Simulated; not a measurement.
# Polymorphs of Y2LuN3

These are results of DFT PBE, scalar-relativistic, plane waves, PAW, not measurements. All cells share a 420 eV cutoff and Γ-centred k meshes spaced at most about 0.3 Å⁻¹ (about 0.25 or finer for metals, 2π included). No spin polarisation.

Energies over the elements count from the elements' standard structures at the same level (N₂ as a molecule), with no fitted energy shifts.

All energies are static (0 K, no zero-point motion). The comparison covers the computed candidates alone. Kohn–Sham gaps at this level usually fall short of measured ones.

Invented guesses were relaxed alike, and ends that match in structure were merged. ΔE counts from the first row. Coordination counts N atoms around Lu and Y (those within 1.25 times the shortest such distance or 1.15 times the sum of covalent radii, 1.27 where that leaves under three; a plus sign parts nearer from farther groups; the shortest distance is added where it exceeds 1.18 times the sum of covalent radii; a slash parts the counts of unlike sites). The ends were matched against large subsets of the Crystallography Open Database and the Materials Project, so a missing match doesn't prove that a structure is unreported.

```json
{"#": "1", "reached from": "Mg2ZnO3 type (P-3m1)", "type and space group": "P-3m1 (No. 164)", "atoms": "6", "Å³/atom": "14.3", "coordination": "Y 6, Lu 6", "ΔE (meV/atom)": "0", "gap on mesh (eV)": "0.11", "in databases": "no match"}
{"#": "2", "reached from": "Zr2CuSb3 type (P-4m2)", "type and space group": "P-4m2 (No. 115)", "atoms": "6", "Å³/atom": "17.0", "coordination": "Y 5, Lu 4", "ΔE (meV/atom)": "510", "gap on mesh (eV)": "0.00", "in databases": "no match"}
{"#": "3", "reached from": "random cell", "type and space group": "P4mm (No. 99)", "atoms": "6", "Å³/atom": "18.2", "coordination": "Y 1/4, Lu 8", "ΔE (meV/atom)": "1414", "gap on mesh (eV)": "0.00", "in databases": "no match"}
{"#": "4", "reached from": "random cell", "type and space group": "Pmmm (No. 47)", "atoms": "6", "Å³/atom": "28.4", "coordination": "Y 2/4 from 3.8 Å, Lu 4+4 from 3.6 Å", "ΔE (meV/atom)": "2527", "gap on mesh (eV)": "0.00", "in databases": "no match"}
```

The lowest: Space group P-3m1 (No. 164), trigonal, a = 3.435 Å, c = 8.416 Å. Y has 6 N at 2.44 Å, 3 Lu at 3.42 Å and 9 Y at 3.44–3.47 Å; Lu is surrounded by 6 N at 2.41 Å, 6 Y at 3.42 Å and 6 Lu at 3.44 Å; N on a site of symmetry 3m is surrounded by 3 Lu at 2.41 Å and 3 Y at 2.44 Å; N on a site of symmetry -3m is surrounded by 6 Y at 2.44 Å. Its energy over the elements is −1.712 eV/atom. A negative formation energy is needed for stability but isn't enough: competing phases decide. An observed structure of this formula, if there is one, may be missing.

```cif
data_structure
_symmetry_space_group_name_H-M 'P-3m1'
_symmetry_Int_Tables_number 164
_cell_length_a 3.4352
_cell_length_b 3.4352
_cell_length_c 8.4162
_cell_angle_alpha 90.000
_cell_angle_beta 90.000
_cell_angle_gamma 120.000
_cell_volume 86.01
loop_
_atom_site_label
_atom_site_type_symbol
_atom_site_symmetry_multiplicity
_atom_site_Wyckoff_symbol
_atom_site_fract_x
_atom_site_fract_y
_atom_site_fract_z
_atom_site_occupancy
Y1 Y 2 d 0.33333 0.66667 0.66903 1
Lu1 Lu 1 a 0.00000 0.00000 0.00000 1
N1 N 2 d 0.33333 0.66667 0.16173 1
N2 N 1 b 0.00000 0.00000 0.50000 1
```

The second: Space group P-4m2 (No. 115), tetragonal, a = 3.329 Å, c = 9.225 Å. Around Y lie 5 N at 2.34–2.36 Å, 8 Y at 3.33–3.40 Å, 2 Lu at 3.78 Å and 2 N at 3.78 Å; Lu is surrounded by 4 N at 2.35 Å, 4 Lu at 3.33 Å and 4 Y at 3.78 Å; around N on a site of symmetry -4m2 lie 4 Lu at 2.35 Å; N on a site of symmetry 2mm is surrounded by 5 Y at 2.34–2.36 Å. Counting N atoms around Lu and Y, the first has Y 6, Lu 6 and the second has Y 5, Lu 4. Cells relaxed within their symmetry can be saddle points. Some structure types and database cells were kept out of the candidates from the start, so a known form may be missing.
